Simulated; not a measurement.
In3SbN2 as one 6-atom ordering (P3m1) on the zincblende lattice: a relaxation of cell and atoms in a PAW code (r2SCAN). It starts from the PBE minimum.

```yaml
crystal:
  lattice:
    - [3.4911118559, 0.0, 0.0]
    - [-1.7455559279, 3.0233915547, 0.0]
    - [0.0, 0.0, 12.2489980994]
  atoms:
    - { symbol: "N", position: [0.0, 0.0, 0.0462918447] }
    - { symbol: "N", position: [0.3333333333, 0.6666666667, 0.286617615] }
    - { symbol: Sb, position: [0.6666666667, 0.3333333333, 0.5905037038] }
    - { symbol: In, position: [0.3333333333, 0.6666666667, 0.1089616392] }
    - { symbol: In, position: [0.6666666667, 0.3333333333, 0.3526633945] }
    - { symbol: In, position: [0.0, 0.0, 0.8649618028] }
kpoints:
  mp_grid: { grid: [12, 12, 2] }
hamiltonian:
  xc: r2scan
scf:
  occupations: { method: fermi_dirac, width: 0.02 }
relax:
  f_tol: 0.005
  cell: {}
output:
  write_density: true
  write_potential: true
  elf: true
  volumetric_format: npy
```

Some lines of the output have been replaced by numbered gaps.
```
Pseudopotential: N, paw, valence charge 5, recommended cutoff 500 eV (meta_gga)
Pseudopotential: Sb, paw, valence charge 15, recommended cutoff 500 eV (meta_gga)
Pseudopotential: In, paw, valence charge 13, recommended cutoff 500 eV (meta_gga)
Functional definition: r2SCAN
Crystal: 6 atoms, lattice volume = 129.288 Å³
Basis set: ecut = 500 eV, 3273 PW (Γ)
Bands: 39, of which v1, the nominal top of the filled ones, is band 32 counted from 1 (31 counted from 0)
Symmetry: 6 space group operations
Space group: P3m1 (ITA 156)
k-points: 38 of 288 (time reversal used)
preconditioner: auto → Kerker (q_TF=auto, 2.427 Å⁻¹)  [metal: Δε(μ)=0.020 eV  σ=0.020 eV  ℏωp=24.0 eV]
relax step 1: F+E_penalty+E_count = -24103.66602766 eV  max|allowed force component| = 3.086e-1 eV/Å  Δτ_max = 0.0000 Å  P = -2.412 GPa  Ω = 129.288 Å³
--- Relaxed structure (6 steps of the walk, 6 accepted, 1 SCFs on fresh bases) ---
[1]
```

Task: What stood in the gaps? They hold the relaxed structure.

Result:
```
[1]
  F+E_penalty+E_count = -24103.70625044 eV   max|allowed force component| = 1.912e-3 eV/Å
  cell:  # Å, volume = 127.8631 Å³
    - [3.447693, 0.000000, 0.000000]
    - [-1.723847, 2.985790, 0.000000]
    - [0.000000, 0.000000, 12.421022]
  atoms:
    - { symbol: N, position: [0.000000, 0.000000, 0.049148] }
    - { symbol: N, position: [0.333333, 0.666667, 0.284506] }
    - { symbol: Sb, position: [0.666667, 0.333333, 0.581411] }
    - { symbol: In, position: [0.333333, 0.666667, 0.111481] }
    - { symbol: In, position: [0.666667, 0.333333, 0.350155] }
    - { symbol: In, position: [0.000000, 0.000000, 0.873299] }
```
Only the leading digits can be foreseen; the rest is this run's record.

The walk took 6 steps, besides SCFs solved again on a fresh basis, and changed the volume by -1.1 %. The last SCF, on a fresh basis, lies 6.7 meV an atom below the first. At the end: it is trigonal, P3m1 (No. 156); conventional cell a = 3.448 Å, c = 12.421 Å, 21.31 Å³ an atom. Around N lie 4 In at 2.14–2.18 Å; around N lie 4 In at 2.15 Å; around Sb lie 1 In at 2.87 Å; around In lie 4 N at 2.14–2.15 Å; around In lie 3 N at 2.15 Å and 1 Sb at 2.87 Å; around In lie 1 N at 2.18 Å.

Command: `dft run input.yaml --threads 4 --pin off --max-ram 6451MiB --backend cpu --events-out ev --progress --plain --runs-dir out`. Wall time 71 s on 4 threads of Arm Neoverse V2 (shared host), load about 0.4 per core; peak host memory 0.78 GiB.

All values are calculated for a non-magnetic cell, which may be hypothetical.

Spin-orbit coupling is left out.

Where bands overlap, v1 and c1 are numbered by the electron count and aren't everywhere filled or empty.
